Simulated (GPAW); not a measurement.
# CuO (P4_2/mmc) in GPAW: settings compared

One crystal, CuO, is run at these levels: RPBE, optB88-vdW; tasks: band structure.

All numbers are computed with GPAW 26.7.0; they aren't measurements. Logs are shortened: lines on timing, memory, paths and dates and some standing lists are left out, and cuts for length are marked. The log counts tension as positive stress, the text compression.

## (1) The structure

The structure is tetragonal, space group P4_2/mmc (No. 131). The conventional cell has a = 3.422 Å, b = 3.422 Å, c = 4.260 Å, α = 90.00°, β = 90.00°, γ = 90.00°. Cu (site symmetry mmm) has 4 O at 2.02 Å as nearest neighbours. Around O (site symmetry -4m2) lie 4 Cu at 2.02 Å and 2 O at 2.13 Å.

Measurements of this composition are mostly on another form, of space group No. 15.

## (2) Band structure, RPBE

Input file run.py:

```python
from ase import Atoms
from ase.dft.bandgap import bandgap
from ase.io import write
from ase.units import GPa
from gpaw import GPAW, PW

atoms = Atoms(['Cu', 'Cu', 'O', 'O'],
              cell=[[3.42205097, 0.0, 0.0],
                    [0.0, 3.42205097, 0.0],
                    [0.0, 0.0, 4.26046148]],
              scaled_positions=[[0.0, 0.5, 0.0],
                                [0.5, 0.0, 0.5],
                                [0.0, 0.0, 0.25],
                                [0.0, 0.0, 0.75]],
              pbc=True)

calc = GPAW(mode=PW(800),
            xc='RPBE',
            kpts={'size': (6, 6, 5), 'gamma': True},
            occupations={'name': 'fermi-dirac', 'width': 0.05},
            nbands=33,
            convergence={'density': 1e-05, 'energy': 1e-05},
            maxiter=150,
            txt='gpaw.txt')
atoms.calc = calc
energy = atoms.get_potential_energy()
forces = atoms.get_forces()
stress = atoms.get_stress()
calc.write('gs.gpw')
write('result.traj', atoms)
print(f'Energy: {energy:.6f} eV')
print('Forces (eV/A):')
print(forces.round(4))
print('Stress (GPa):', (stress / GPa).round(3))
print('Fermi level:', round(calc.get_fermi_level(), 4), 'eV')
print(f'Gap: {bandgap(calc)[0]:.4f} eV, direct: {bandgap(calc, direct=True)[0]:.4f} eV')

path = atoms.cell.bandpath('GXMGZRAZ,XR,MA', npoints=80, eps=1e-4)
bs_calc = calc.fixed_density(kpts=path, symmetry='off', nbands=47,
                             convergence={'bands': 'CBM+6.0', 'eigenstates': 1e-6}, txt='bands.txt')
bs = bs_calc.band_structure()
bs.write('bs.json')
print(f'Gap on the path: {bandgap(bs_calc)[0]:.4f} eV')
```

Potentials or basis: the program's PAW data sets (release 1.2.1) made for this functional, pw.

Started as:

```bash
$ OMP_NUM_THREADS=1 python run.py
```

gpaw.txt:

```text
__  _  _
 | _ |_)|_||  |
 |__||  | ||/\| - 26.7.0

Input parameters:
  mode=PW(ecut=800.0),
  convergence={'density': 1e-05, 'energy': 1e-05},
  kpts=MonkhorstPack(size=(6, 6, 5), gamma=True),
  maxiter=150,
  nbands=33,
  occupations=Occupations(name='fermi-dirac', width=0.05),
  xc=XC(name='RPBE')

Diagonalizing LCAO Hamiltonian
Converting LCAO to pw mode
   .-------.
  /|       |
 * |       |
 O |       |
 | |       |
 | .-Cu----.
 OCu      /
 *-------*

Atoms  # Å, Bohr magnetons
|   | symbol |        x |        y |        z |    initial magnetic moments |
|---|--------|----------|----------|----------|-----------------------------|
| 0 |     Cu | 0.000000 | 1.711025 | 0.000000 | ( 0.0000,  0.0000,  0.0000) |
| 1 |     Cu | 1.711025 | 0.000000 | 2.130231 | ( 0.0000,  0.0000,  0.0000) |
| 2 |      O | 0.000000 | 0.000000 | 1.065115 | ( 0.0000,  0.0000,  0.0000) |
| 3 |      O | 0.000000 | 0.000000 | 3.195346 | ( 0.0000,  0.0000,  0.0000) |

Unit cell  # Å
| periodic |        x |        y |        z |  lengths |    angles |
|----------|----------|----------|----------|----------|-----------|
|      yes | 3.422051 | 0.000000 | 0.000000 | 3.422051 | 90.000000 |
|      yes | 0.000000 | 3.422051 | 0.000000 | 3.422051 | 90.000000 |
|      yes | 0.000000 | 0.000000 | 4.260461 | 4.260461 | 90.000000 |

Number of symmetries: 8
Symmetry operations  # r_c * U_cc + t_c -> r_c
|   | kind |            matrix            |
|---|------|------------------------------|
| 0 |  E   |  1, 0, 0,  0, 1, 0,  0, 0, 1 |
| 1 |  σ   |  1, 0, 0,  0, 1, 0,  0, 0,-1 |
| 2 |  σ   |  1, 0, 0,  0,-1, 0,  0, 0, 1 |
| 3 |  C2  |  1, 0, 0,  0,-1, 0,  0, 0,-1 |
| 4 |  σ   | -1, 0, 0,  0, 1, 0,  0, 0, 1 |
| 5 |  C2  | -1, 0, 0,  0, 1, 0,  0, 0,-1 |
| 6 |  C2  | -1, 0, 0,  0,-1, 0,  0, 0, 1 |
| 7 |  i   | -1, 0, 0,  0,-1, 0,  0, 0,-1 |

BZ-sampling:
  Number of BZ points: 180
  Number of IBZ points: 48

  Monkhorst-Pack size: [6, 6, 5]
  Monkhorst-Pack shift: [0.08333333333333333, 0.08333333333333333, 0.0]

K-points  # in reciprocal-cell coordinates
|     |                                coordinates |     weight |
|-----|--------------------------------------------|------------|
|   0 | (  0.00000000,   0.00000000,   0.00000000) | 0.00555556 |
|   1 | (  0.00000000,   0.00000000,   0.20000000) | 0.01111111 |
|   2 | (  0.00000000,   0.00000000,   0.40000000) | 0.01111111 |
|   3 | (  0.00000000,   0.16666667,   0.00000000) | 0.01111111 |
|   4 | (  0.00000000,   0.16666667,   0.20000000) | 0.02222222 |
|   5 | (  0.00000000,   0.16666667,   0.40000000) | 0.02222222 |
|   6 | (  0.00000000,   0.33333333,   0.00000000) | 0.01111111 |
|   7 | (  0.00000000,   0.33333333,   0.20000000) | 0.02222222 |
|   8 | (  0.00000000,   0.33333333,   0.40000000) | 0.02222222 |
|   9 | (  0.00000000,   0.50000000,   0.00000000) | 0.00555556 |
| ... |                                            |            |
|  47 | (  0.50000000,   0.50000000,   0.40000000) | 0.01111111 |

Plane wave coefficients: 2584
Cutoff: 800.0 eV

Spin-components: 1 (collinear spins)
Bands:           33
Projectors:      22
Spin-degeneracy: 2
Datatype:        complex128

Parallelization:
  kpt:    1
  domain: 1
  band:   1

Density:
  Valence electrons: 34.0
  Components: 1
  Grid points: [24 24 28]
  Charge: 0.0  # |e|

Potential:
  Grid points: [24 24 28]

species:
  Cu:
    name:    Copper
    Z:       29.0
    valence: 11
    core:    18
    charge:  0.0  # [|e|]
    compensation charges:
      type: gauss
      rc: 0.33  # [Å]
      lmax: 2
    cutoffs:
      filter: 2.06  # [Å]
      core: 2.43  # [Å]
    projectors
    | kind |    occ | energy [eV] | rcut [Å] |
    |------|--------|-------------|----------|
    |   4s |  1.000 |      -4.495 |    1.164 |
    |   4p |  0.000 |      -0.718 |    1.164 |
    |   3d | 10.000 |      -4.953 |    1.058 |
    |    s |        |      22.716 |    1.164 |
    |    p |        |      26.494 |    1.164 |
    |    d |        |      22.259 |    1.058 |

    Using partial waves for Cu as LCAO basis

  O:
    name:    Oxygen
    Z:       8.0
    valence: 6
    core:    2
    charge:  0.0  # [|e|]
    compensation charges:
      type: gauss
      rc: 0.21  # [Å]
      lmax: 2
    cutoffs:
      filter: 1.17  # [Å]
      core: 0.83  # [Å]
    projectors
    | kind |    occ | energy [eV] | rcut [Å] |
    |------|--------|-------------|----------|
    |   2s |  2.000 |     -24.041 |    0.688 |
    |   2p |  4.000 |      -8.984 |    0.598 |
    |    s |        |       3.170 |    0.688 |
    |    p |        |      18.228 |    0.598 |
    |    d |        |       0.000 |    0.619 |

    Using partial waves for O as LCAO basis

Reference energy: -94140.217088  # eV

eigensolver:
  PPCG
  Converge bands: occupied
  niter=2

density mixing:
  MSR1-Mixer
  Pratt-step length: 0.05
  Maximum mixing coefficient: 0.75
  Old densities: 10
  SVD Regularization: 0.005
  Good broyden scale: 1.0
  Trust region scale: 1.0
  Backstep threshold: 4.0
  History deletion threshold: 6.0
  Fourier metric: weight=20.0, sigma=0.015

occupation numbers:
  Fermi-Dirac:
    width: 0.0500  # eV

poisson solver:
  ecut: 6400.0  # eV

xc functional:
  name: RPBE with 2 nearest neighbor stencil

convergence criteria:
- Maximum integral of absolute [dens]ity change: 1e-05 electrons / valence electron
- Maximum [total energy] change in last 3 cyles: 1e-05 eV / valence electron
- Maximum integral of absolute [eigenst]ate change: 4e-08 eV^2 / valence electron
maximum number of iterations: 150

SCF iterations
|iter     | |      energy | eigst |  dens |
|---------|-|-------------|-------|-------|
|iter:   1| |  -23.780125 | +0.07 |       |
|iter:   2| |  -20.409953 | -1.76 | -0.84 |
|iter:   3| |  -17.238154 | -1.18 | -0.95 |
|iter:   4| |  -16.957792 | -2.47 | -1.40 |
|iter:   5| |  -16.934479 | -2.93 | -1.70 |
|iter:   6| |  -16.958320 | -3.47 | -2.33 |
|iter:   7| |  -16.930770 | -3.70 | -2.03 |
|iter:   8| |  -16.930759 | -5.49 | -2.81 |
|iter:   9| |  -16.930836c| -5.33 | -3.04 |
|iter:  10| |  -16.930837c| -7.04 | -3.96 |
|iter:  11| |  -16.930838c| -7.61c| -4.43 |
|iter:  12| |  -16.930838c| -8.33c| -5.19c|

Converged in 12 steps
Energy contributions relative to reference atoms: (reference = -94140.217088)

Energy contributions:
  Kinetic:          -2.200828
  Coulomb:          -4.100955
  Zero:              0.601410
  External:          0.000000
  Xc:              -11.221393
  Entropy:          -0.018144
  Spinorbit:         0.000000
  ----------------------------
  Free energy:     -16.939910
  Extrapolated:    -16.930838

dipole moment: (-26.656903, -26.656904, -9.156355)  # |e|*Ang

Fermi level: 4.826
Eigenvalues  # (at kpt = [0.000, 0.000, 0.000])
| band index |      eig [eV] | occ [0-2] |
|------------|---------------|-----------|
|          0 |       -15.292 |     2.000 |
|        ... |               |           |
|          7 |         1.252 |     2.000 |
|          8 |         2.085 |     2.000 |
|          9 |         2.343 |     2.000 |
|         10 |         2.514 |     2.000 |
|         11 |         2.620 |     2.000 |
|         12 |         2.620 |     2.000 |
[... 8 lines left out ...]
|         21 |        14.628 |     0.000 |
|         22 |        16.151 |     0.000 |
|        ... |               |           |
|         32 |        28.376 |     0.000 |

No gap
No difference between direct/indirect transitions

Forces  # eV/Ang
|        x |       y |        z |
|----------|---------|----------|
|  0.00000 | 0.00000 |  0.00000 |  # Cu   0
| -0.00000 | 0.00000 |  0.00000 |  # Cu   1
|  0.00000 | 0.00000 | -0.00002 |  # O    2
|  0.00000 | 0.00000 |  0.00002 |  # O    3

Stress tensor  # eV/Ang^3
|        x |        y |         z |
|----------|----------|-----------|
| 0.055942 | 0.000000 |  0.000000 |
| 0.000000 | 0.055943 |  0.000000 |
| 0.000000 | 0.000000 | -0.167650 |

# Writing to gs.gpw (mode='')
```

Wall time 3.5 min (1 thread of Intel Xeon Platinum 8259CL at 2.50GHz (Skylake/Cascade Lake), shared host); peak memory 0.49 GiB.

What came out:

- Free energy: -16.9399 eV
- Pressure: 3.0 GPa
- Band gap along the path: none (metal or under the smearing width)

Stress tensor (GPa, compression positive):
```
-8.96  0.00  0.00
 0.00 -8.96  0.00
 0.00  0.00 26.86
```

Levels at the corners of the path, in eV from the Fermi level:
```tsv
point	band 15	band 16	band 17	band 18	band 19	band 20
Γ	-1.21	0.44	0.58	0.70	0.70	6.21
X	-1.68	-1.68	0.60	0.96	3.88	4.21
M	-1.74	-1.44	-1.44	0.91	1.33	7.99
Γ	-1.21	0.44	0.58	0.70	0.70	6.21
Z	-1.60	-1.60	0.01	0.01	2.33	2.33
R	-1.80	-1.73	-0.70	0.48	3.99	5.23
A	-1.54	-1.54	-1.11	-1.11	3.65	3.65
Z	-1.60	-1.60	0.01	0.01	2.33	2.33
X	-1.68	-1.68	0.60	0.96	3.88	4.21
R	-1.80	-1.73	-0.70	0.48	3.99	5.23
M	-1.74	-1.44	-1.44	0.91	1.33	7.99
A	-1.54	-1.54	-1.11	-1.11	3.65	3.65
```

Caveat: with this Cu data set, volumes or pressures lay over 1.5 % or 2 GPa off other programs in two to four cells of ten; the run has no spin polarisation; semilocal functionals often make such compounds metallic where correlation or magnetic order opens a gap, which also shifts bond lengths.

## (3) Band structure, optB88-vdW

run.py: that of step 2 with these lines changed.

```diff
@@ -3,3 +3,2 @@
 from ase.io import write
-from ase.units import GPa
 from gpaw import GPAW, PW
@@ -17,3 +16,3 @@
 calc = GPAW(mode=PW(800),
-            xc='RPBE',
+            xc={'name': 'optB88-vdW', 'backend': 'libvdwxc'},
             kpts={'size': (6, 6, 5), 'gamma': True},
@@ -23,2 +22,3 @@
             maxiter=150,
+            legacy_gpaw=True,
             txt='gpaw.txt')
@@ -27,3 +27,2 @@
 forces = atoms.get_forces()
-stress = atoms.get_stress()
 calc.write('gs.gpw')
@@ -33,3 +32,2 @@
 print(forces.round(4))
-print('Stress (GPa):', (stress / GPa).round(3))
 print('Fermi level:', round(calc.get_fermi_level(), 4), 'eV')
```

Potentials or basis: GPAW PAW data sets (gpaw-data 1.2.1), pw.

Started as:

```bash
$ OMP_NUM_THREADS=1 python run.py
```

Run time: 3.3 min. Hardware: 1 thread of Intel Xeon Platinum 8259CL at 2.50GHz (Skylake/Cascade Lake), shared host; peak memory 0.53 GiB.

The run converged. Its results:

```yaml
Free_energy: -66.5188 eV
Band_gap_along_the_path: none (metal or under the smearing width)
```

Levels at the corners of the path, in eV from the Fermi level:
```csv
point,band 13,band 14,band 15,band 16,band 17,band 18,band 19,band 20,band 21
Γ,-2.23,-2.20,-1.24,0.46,0.62,0.70,0.70,6.30,7.25
X,-2.29,-1.76,-1.71,-1.70,0.59,0.97,3.89,4.24,6.59
M,-2.21,-2.06,-1.75,-1.47,-1.47,0.95,1.32,7.94,7.94
Γ,-2.23,-2.20,-1.24,0.46,0.62,0.70,0.70,6.30,7.25
Z,-1.87,-1.87,-1.60,-1.60,0.01,0.01,2.36,2.36,9.90
R,-2.30,-2.13,-1.82,-1.76,-0.69,0.46,4.01,5.22,6.00
A,-1.76,-1.76,-1.56,-1.56,-1.09,-1.09,3.67,3.67,8.37
Z,-1.87,-1.87,-1.60,-1.60,0.01,0.01,2.36,2.36,9.90
X,-2.29,-1.76,-1.71,-1.70,0.59,0.97,3.89,4.24,6.59
R,-2.30,-2.13,-1.82,-1.76,-0.69,0.46,4.01,5.22,6.00
M,-2.21,-2.06,-1.75,-1.47,-1.47,0.95,1.32,7.94,7.94
A,-1.76,-1.76,-1.56,-1.56,-1.09,-1.09,3.67,3.67,8.37
```

Caveat: the PAW data sets were made with another functional, which shifts forces and pressure a little; the run has no spin polarisation; semilocal functionals often make such compounds metallic where correlation or magnetic order opens a gap, which also shifts bond lengths.
